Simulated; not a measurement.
All numbers below come from DFT PBE, scalar-relativistic, plane waves, PAW. Settings: cutoff 420 eV, Γ-centred meshes spaced at most about 0.3 Å⁻¹, and about 0.25 Å⁻¹ or finer for metals (2π included), Gaussian smearing. No spin polarisation.

Each guess is relaxed in cell and atoms at zero pressure, on a coarse mesh first where it starts far from rest and then on a converged one. The steps can't lower the symmetry of the start, but it can rise. Energies are static (0 K, no zero-point motion).

Two unrelaxed guesses for Ge₃Pt:

A.

```
Ge Pt
1.0
     3.54207    0.00000    0.00000
     0.00000    3.54207    0.00000
     0.00000    0.00000    7.22473
Ge Pt
3 1
Direct
  0.00000 0.00000 0.65094
  0.00000 0.00000 0.34906
  0.50000 0.50000 0.00000
  0.00000 0.00000 0.00000
```

B.

```
Ge Pt
1.0
     5.11005    0.00000    0.00000
     0.00000    5.11005    0.00000
     0.00000    0.00000    5.58107
Ge Pt
6 2
Cartesian
  0.0000 2.5550 3.9539
  2.5550 0.0000 1.6272
  2.5550 0.0000 4.4177
  0.0000 2.5550 1.1634
  0.0000 0.0000 0.0000
  2.5550 2.5550 2.7905
  0.0000 0.0000 2.7905
  2.5550 2.5550 0.0000
```

Problem. Do they relax into the same structure? If not, which is lower?

Solution. No. B ends lower, by 0.33 eV/atom. A: P4/mmm at 22.7 Å³/atom → P4/mmm at 23.7 Å³/atom; B: P4_2/nmc at 18.2 Å³/atom → Im-3m at 18.5 Å³/atom. Counting Ge atoms around Pt (those within 1.25 times the shortest such distance or 1.15 times the sum of covalent radii, 1.27 where that leaves under three), the end of A and the end of B both have Pt 6. The end of A holds Ge–Ge pairs (shortest 2.52 Å); in the end of B the shortest Ge–Ge distance is 2.64 Å, near bonding range too. End of A. Conventional cell: a = 3.506 Å, c = 7.726 Å. Ge on a site of symmetry 4mm is surrounded by 1 Ge at 2.52 Å and 1 Pt at 2.60 Å; Ge on a site of symmetry 4/mmm has 4 Pt at 2.48 Å; around Pt lie 6 Ge at 2.48–2.60 Å. End of B. Conventional cell: a = 5.285 Å. Ge is surrounded by 2 Pt at 2.64 Å and 4 Ge at 2.64 Å; around Pt lie 6 Ge at 2.64 Å.

Ends held by symmetry can be saddle points. Neither end is the lowest form computed: that has space group R-3m (No. 166) and lies 57 meV/atom below the better end. Spin–orbit coupling, which can matter for Pt, is left out. Some structure types and database cells were kept out of the candidates from the start, so a known form may be missing.
